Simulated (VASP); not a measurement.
Crystal: LiP.

```
Li P
1.0
     1.40162    0.80922    4.04180
    -1.40162    0.80922    4.04180
     0.00000   -1.61845    4.04180
Li P
1 1
Direct
  0.00000 0.00000 0.00000
  0.50000 0.50000 0.50000
```

The cell was built by a generator and needn't be a form met in nature.

* Program: VASP 6.6.1
* Task: single point
* Functional: PBE
* Potentials or basis: VASP PAW PBE potentials, release 64 (Li_sv, P)
* Cutoff: 520 eV
* k mesh: 11 × 11 × 11
* Occupations: fermi-dirac, width 0.05 eV
* Spin: no spin polarisation

On this cell: largest force under 0.003 eV/Å; band gap on the k mesh none (metal or under the smearing width).

The same run follows on a disturbed copy (atoms moved at random, drawn with an rms of 0.05 Å):

```
Li P
1.0
     1.40162    0.80922    4.04180
    -1.40162    0.80922    4.04180
     0.00000   -1.61845    4.04180
Li P
1 1
Direct
  0.99836 0.01686 0.99711
  0.53208 0.50386 0.47478
```

Problem. What changes?

Solution. The energy (extrapolated to zero smearing) moves by +1.9 meV/atom; largest force 0.095 eV/Å; band gap on the k mesh none (metal or under the smearing width).

Forces in eV/Å, atoms in the order of the input:
```
Li   0.070  0.056 -0.029
P   -0.070 -0.056  0.029
```

Time and hardware: of two timed runs behind this (PBE single point; inputs of 2 atoms), the shorter needed 27 s of wall time and the longer 1.9 min, on one MPI rank of Intel Xeon Platinum 8488C (Sapphire Rapids). Launch command: `mpirun -np 1 vasp_std > vasp.out`. The hosts were shared with other jobs.
